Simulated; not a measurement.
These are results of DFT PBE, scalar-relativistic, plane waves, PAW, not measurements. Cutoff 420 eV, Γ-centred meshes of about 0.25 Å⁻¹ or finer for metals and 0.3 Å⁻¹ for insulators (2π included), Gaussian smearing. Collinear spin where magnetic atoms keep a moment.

These are static total energies at zero pressure.

Compare these two cells of HfTi₂S₄, each relaxed at this level.

A. (ferromagnetic moments up to 0.6 μB)

```yaml
crystal:
  lattice:
    - [6.76891, -1.71650, 0.00000]
    - [6.76891, 1.71650, 0.00000]
    - [-2.75338, 0.00000, 5.45244]
  atoms:
    - { symbol: Hf, position: [0.25511, 0.25511, 0.27092] }
    - { symbol: Ti, position: [0.00005, 0.00005, 0.00524] }
    - { symbol: Ti, position: [0.74556, 0.74556, 0.72628] }
    - { symbol: S, position: [0.12071, 0.12071, 0.45352] }
    - { symbol: S, position: [0.88247, 0.88247, 0.56164] }
    - { symbol: S, position: [0.37185, 0.37185, 0.03016] }
    - { symbol: S, position: [0.62426, 0.62426, 0.95224] }
```

B. (no moments)

```yaml
crystal:
  lattice:
    - [6.69034, -1.71772, 0.00000]
    - [6.69034, 1.71772, 0.00000]
    - [-2.76002, 0.00000, 5.54321]
  atoms:
    - { symbol: Hf, position: [0.00000, 0.00000, 0.00000] }
    - { symbol: Ti, position: [0.74432, 0.74432, 0.69814] }
    - { symbol: Ti, position: [0.25568, 0.25568, 0.30186] }
    - { symbol: S, position: [0.88360, 0.88360, 0.54692] }
    - { symbol: S, position: [0.11639, 0.11639, 0.45309] }
    - { symbol: S, position: [0.63908, 0.63908, 0.97554] }
    - { symbol: S, position: [0.36092, 0.36092, 0.02446] }
```

**Question.** Which arrangement of the elements on these sites is preferred, and by what margin?

**Answer.** A is lower, by 12 meV/atom. The two share one framework of sites and differ in which element sits where. A has space group Cm (No. 8), 18.1 Å³/atom and no gap on its mesh; B has space group C2/m (No. 12), 18.2 Å³/atom and no gap. Counting S atoms around Hf and Ti (those within 1.25 times the shortest such distance or 1.15 times the sum of covalent radii), A and B both have Hf 6, Ti 6. Their magnetic states differ too, which can make part of the margin. Both come from trial cells of a structure search.

The k mesh leaves some 4 meV/atom of noise in the energy of each metallic cell. These runs have no spin–orbit coupling, which can matter for Hf. Trial moments fell under 0.15 μB along the way in C2/m; another start might hold them. With atoms moved at random, B came back. A had no clear such test and can be a saddle point.

Timing: 3 of the runs behind this (PBE cell relaxation; inputs of 7 atoms) needed 1.8 to 12 min of wall time each, on one thread of Intel Xeon 6975P-C (Granite Rapids). Launch command: `dft run input.yaml --threads 1 --pin off --max-ram 2560MiB --backend cpu --events-out ev --progress --plain --runs-dir out`. The hosts were shared, so the times are rough. The program was a development build.
